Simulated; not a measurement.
A crystal relaxed with r2SCAN has space group R-3m:H (No. 166) and a = 3.651 Å, c = 17.195 Å.

| atom | site | x | y | z |
| --- | --- | --- | --- | --- |
| Xx | 3a | 0.0000 | 0.0000 | 0.0000 |
| Ag | 3b | 0.6667 | 0.3333 | 0.8333 |
| F | 6c | 0.3333 | 0.6667 | 0.9105 |

With r2SCAN the valence top lies at L and the conduction bottom at Γ, 2.24 eV higher; the smallest vertical gap, at Γ, is 2.32 eV. With HSE06 the valence top lies at L and the conduction bottom at Γ, 3.74 eV higher; the smallest vertical gap, at Γ, is 3.83 eV. Meshes: r2SCAN 8×8×8, HSE06 6×6×6.

**Question.** Which element is Xx?
A. Rb
B. H
C. Li
D. K

**Answer.** D. Xx is K: KAgF2 as one 4-atom ordering (R-3m) on the rocksalt lattice. K has 6 F at 2.61 Å; Ag has 6 F at 2.49 Å; F has 3 Ag at 2.49 Å and 3 K at 2.61 Å.

No spin polarisation. The prototype was imposed, so other structures may be more stable.

The runs are scalar-relativistic, without spin-orbit coupling.

Time and hardware: 6 timed runs behind this (inputs of 4 atoms) took 12 s to 12 min of wall time each (median 1.7 min), on 2 threads (processor not recorded). For example: r2SCAN single point, 21 s; HSE06 single point, 12 min. Each time covers all that its run computed. The program was a development build.
